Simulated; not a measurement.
# WC-type LaBi

Method: PBE, scalar-relativistic; no spin polarisation; PAW, 420 eV, Γ-centred 8×8×8 mesh, 0.05 eV Gaussian smearing; PAW files: the program's generated set soft_2.

```yaml
crystal:
  lattice:
    - [4.56686, 0.00000, 0.00000]
    - [-2.28343, 3.95502, 0.00000]
    - [0.00000, 0.00000, 4.19882]
  atoms:
    - { symbol: La, position: [0.00000, 0.00000, 0.00000] }
    - { symbol: Bi, position: [0.66667, 0.33333, 0.50000] }
```

This is a trial structure: such lanthanide and actinide compounds mostly take the rock-salt structure.

The cell is relaxed to zero pressure at this level.

The cell has space group P-6m2 (read at 0.01 Å). In it the stress is -0.01, -0.01, -0.01, 0.00, 0.00, 0.00 GPa and the largest force component 0.000 eV/Å. Each change below starts from this cell, without further relaxation. Stress is in GPa, positive in compression, in the order xx, yy, zz, yz, xz, xy; energies are counted from the cell above and are free energies with the smearing's entropy, which match forces and stress in a metal.

Task: What happens when atom 2 (Bi) is moved by 0.12 Å along z?

Result: The energy changes by 14.7 meV per cell, and the force on it along the shift is -0.277 eV/Å (−F/u = 2.31 eV/Å²). Stress: 0.24, 0.24, 0.02, 0.00, 0.00, 0.00. The gap on the mesh goes from 0.02 eV (close to the smearing width) to 0.17 eV.
```
atom  Fx (eV/Å)     Fy      Fz
 La1      0.000  0.000   0.277
 Bi2      0.000  0.000  -0.277
```
In a harmonic crystal the energy would rise by −½F·u = ½ × 2.31 × 0.12² eV = 16.6 meV, close to the run's value; the rest is anharmonic or numerical.

Task: What happens when atom 2 (Bi) is moved by 0.08 Å along z?

Result: The energy changes by 5.9 meV per cell, and the force on it along the shift is -0.164 eV/Å (−F/u = 2.05 eV/Å²). Stress: 0.10, 0.10, 0.00, 0.00, 0.00, 0.00. The gap on the mesh goes from 0.02 eV (close to the smearing width) to 0.11 eV (close to the smearing width).
```tsv
atom	Fx (eV/Å)	Fy	Fz
La1	0.000	0.000	0.164
Bi2	0.000	0.000	-0.164
```
In a harmonic crystal the energy would rise by −½F·u = ½ × 2.05 × 0.08² eV = 6.6 meV, close to the run's value; the rest is anharmonic or numerical.

Task: A single strain component, atoms carried along, gave the stress -0.49, -1.29, -0.56, 0.00, 0.00, 0.00. Which component, and about how large?

Result: An engineering strain of 2 % in yy; the energy changes by 6.3 meV per cell.

Task: What stress follows from an engineering strain of -1 % in yz, atoms carried along?

Result: 0.00, 0.00, -0.01, 0.11, 0.00, 0.00 GPa; the energy changes by 0.3 meV per cell.
The change of the stress over the strain gives a clamped-atom stiffness of about 11.1 GPa for this component.

Task: All atoms and the cell are disturbed at random:
```
CELL_PARAMETERS angstrom
4.54505 0.01297 0.02352
-2.26129 3.94913 -0.04053
0.02162 -0.03054 4.20782
ATOMIC_POSITIONS crystal
La 0.00411 0.01318 0.01727
Bi 0.66256 0.32015 0.48273
```
Give the energy change, the stress and the forces.

Result: 43.2 meV per cell; stress 1.55, -0.37, 0.27, 0.46, -0.35, -0.35 GPa. The gap on the mesh goes from 0.02 eV (close to the smearing width) to 0.27 eV.
| atom | Fx (eV/Å) | Fy | Fz |
| --- | --- | --- | --- |
| La1 | 0.124 | -0.275 | -0.405 |
| Bi2 | -0.124 | 0.275 | 0.405 |

Task: All atoms and the cell are disturbed at random:
```xyz
2
Lattice="4.5821 -0.0372 -0.0098 -2.3232 3.9521 -0.0304 -0.0090 -0.0374 4.1507" Properties=species:S:1:pos:R:3 pbc="T T T"
La    0.0133    0.1060    0.0058
Bi    2.2626    1.1679    2.0529
```
Give the energy change, the stress and the forces.

Result: 54.4 meV per cell; stress 2.05, -0.90, 1.95, 0.08, 0.14, 0.58 GPa. The gap on the mesh goes from 0.02 eV (close to the smearing width) to zero (metallic).
```
atom  Fx (eV/Å)      Fy      Fz
 La1     -0.188  -0.431  -0.052
 Bi2      0.188   0.431   0.052
```

These numbers lack spin–orbit coupling.

Time and hardware: 7 timed runs behind this (PBE single point; inputs of 2 atoms) took 4.4 to 25 s of wall time each (median 10 s), on 2 threads of Arm Neoverse V2. Launch command: `dft run input.yaml --threads 2 --pin off --max-ram 2662MiB --backend cpu --events-out ev --progress --plain --runs-dir out`. The hosts were shared, and the program was a development build.
